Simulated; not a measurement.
Si7P, before and after

This trial cell of Si7P was written down by chemical analogy (P-6m2, No. 187). Its size is a guess.

start.xyz

```xyz
16
Lattice="7.6800 0.0000 0.0000 -3.8400 6.6511 0.0000 0.0000 0.0000 6.2700" Properties=species:S:1:pos:R:3 pbc="T T T"
Si    1.9200    3.3255    5.0944
Si    1.9200    3.3255    1.1756
Si    3.8400    2.2170    4.3106
Si    3.8400    2.2170    1.9594
Si    3.8400    0.0000    1.1756
Si    3.8400    0.0000    5.0944
Si    1.9200    5.5426    1.9594
Si   -1.9200    5.5426    1.9594
Si    0.0000    2.2170    1.9594
Si    0.0000    2.2170    4.3106
Si   -1.9200    5.5426    4.3106
Si    1.9200    5.5426    4.3106
Si   -1.9200    3.3255    5.0944
Si   -1.9200    3.3255    1.1756
P     0.0000    0.0000    1.5048
P     0.0000    0.0000    4.7652
```

Method: DFT PBE, scalar-relativistic, plane waves, PAW. Cutoff 420 eV, Gaussian smearing, Γ-centred meshes. Cell and atoms relax first on a coarse mesh, the cell is then made exact in the group found at 0.06 to 0.08 Å, and last on a converged mesh; the steps can't lower the symmetry of their start. No spin polarisation.

end.xyz

```xyz
16
Lattice="7.5795 0.0000 0.0000 -3.7897 6.5640 0.0000 0.0000 0.0000 6.5544" Properties=species:S:1:pos:R:3 pbc="T T T"
Si    1.9079    3.2745    5.3554
Si    1.9079    3.2745    1.1990
Si    3.7897    2.1880    4.4817
Si    3.7897    2.1880    2.0727
Si    3.7897    0.0150    1.1990
Si    3.7897    0.0150    5.3554
Si    1.8831    5.4632    2.0942
Si   -1.8831    5.4632    2.0942
Si    0.0000    2.2015    2.0942
Si    0.0000    2.2015    4.4602
Si   -1.8831    5.4632    4.4602
Si    1.8831    5.4632    4.4602
Si    5.6716    3.2745    5.3554
Si    5.6716    3.2745    1.1990
P     0.0000    0.0000    1.4239
P     0.0000    0.0000    5.1305
```

The symmetry stays P-6m2 (No. 187). The volume per atom grows by 1.8 %, from 20.0 to 20.4 Å³. The shortest distance goes from 2.26 Å (Si–P) to 2.30 Å (Si–P).

For Si7P, the volume per atom is 20.38 Å³, the density is 2.32 g/cm³ and the energy over the elements is +0.05 eV/atom. The gap on the 6×6×6 mesh of the 16-atom cell is 0 eV (a metal).

The zero of energy is the elements' standard structures at the same level; no fitted shifts are applied. The references include black phosphorus. The separate elements lie lower, so it is unstable against them.

The last run used Gaussian smearing of 0.10 eV. The reference form of P is held partly by dispersion forces, which this level lacks. Symmetry constrained the relaxation, so the result can be a saddle point. Another cell of the same search, in P-3m1, lies 52 meV/atom lower, so this cell isn't the stable form at this level.

Run times: 3 of the runs behind this (PBE cell relaxation; inputs of 16 atoms) needed 37 s to 3.3 min of wall time each, on one thread of Intel Xeon Platinum 8488C (Sapphire Rapids). Launch command: `dft run input.yaml --threads 1 --pin off --max-ram 2560MiB --backend cpu --events-out ev --progress --plain --runs-dir out`. The hosts were shared with other jobs. The program was a development build.
